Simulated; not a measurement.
Cd₂SeS as one 4-atom ordering (P-4m2) on the zincblende lattice, relaxed with r2SCAN. S has 4 Cd at 2.56 Å; Cd has 2 S at 2.56 Å and 2 Se at 2.64 Å; Se has 4 Cd at 2.64 Å.

Space group P-4m2 (No. 115). a = 4.248 Å, b = 4.248 Å, c = 6.001 Å, α = 90.00°, β = 90.00°, γ = 90.00°

| atom | site | symmetry | x | y | z |
| --- | --- | --- | --- | --- | --- |
| S | 1a | -4m2 | 0.0000 | 0.0000 | 0.0000 |
| Cd | 2g | 2mm. | 0.0000 | 0.5000 | 0.7620 |
| Se | 1c | -4m2 | 0.5000 | 0.5000 | 0.5000 |

The questions ask for values computed with a plane-wave code on this geometry. The cell comes from a prototype generator: it can be a known phase or a hypothetical one. No magnetic order is allowed.

Given (6×6×4 mesh): With PBE the gap is 0.77 eV and direct, at Γ.

Task: What does r2SCAN give for the gap (6×6×4 mesh)?

Result: r2SCAN gives a direct gap of 1.23 eV at Γ. The gap differs by +0.46 eV from PBE's.

Task: What does PBE0 give for the gap (4×4×4 mesh)?

Result: With PBE0 the gap is 2.37 eV and direct, at Γ. The gap differs by +1.60 eV from PBE's.

Task: Roughly how does the cost of the PBE+SOC run (6×6×4) compare with r2SCAN's (6×6×4)?

Result: About 2.8 times as much (90 core-seconds against 30 core-seconds, on 2 threads of Arm Neoverse V1, on a shared host).

Only the levels marked +SOC include spin-orbit coupling.

The meshes of the hybrids are coarse, so their gaps aren't converged to the digits shown.
